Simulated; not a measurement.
GeS2: frozen-core PAW against all-electron methods

```xyz
3
Lattice="0.0000 3.1111 3.1111 3.1111 0.0000 3.1111 3.1111 3.1111 0.0000" Properties=species:S:1:pos:R:3 pbc="T T T"
Ge    0.0000    0.0000    0.0000
S     1.5555    1.5555    1.5555
S     4.6666    4.6666    4.6666
```

Atoms are numbered in the order listed.

The structure comes from a relaxation in the same program, started in the fluorite type, and has space group Fm-3m. Whether it is a known phase or the ground state wasn't checked.

Levels of theory: DFT, PBE, PAW with the program's default frozen-core files, scalar-relativistic; DFT, PBE, all-electron PAW with datasets made for the crystal, scalar-relativistic; DFT, PBE, all-electron LAPW, scalar-relativistic.

For PAW: a Γ-centred 12×12×12 k mesh, Fermi–Dirac smearing of 0.05 eV, cutoff 420 eV, no spin polarisation. The crystal-made all-electron datasets (AE datasets) take a cutoff of 200 eV at this cell. LAPW targets a basis error of 1 meV/atom. The runs share mesh, smearing and spin set-up. Plane-wave (PAW) pressures include the program's estimate of the Pulay term.

Stress and pressure are positive in compression.

Levels count from the Fermi level.

```tsv
quantity	PAW	AE datasets	LAPW
pressure (GPa)	0.01	0.04	0.04
highest filled level at X (eV)	-1.591	-1.591	-1.591
lowest empty level at X (eV)	0.276	0.276	0.276
highest filled level at L (eV)	-2.311	-2.312	-2.312
lowest empty level at L (eV)	1.102	1.103	1.103
```

PAW's pressure differs from the LAPW value by -0.03 GPa.

Time and hardware: 3 timed runs behind this (inputs of 3 atoms) took 15 to 32 s of wall time each, on one thread of Arm Neoverse V1. Launch command: `dft run input.yaml --threads 1 --pin off --max-ram 3072MiB --backend cpu --events-out ev --progress --plain --runs-dir out`. The hosts were shared, so the times are rough. The program was a development build.
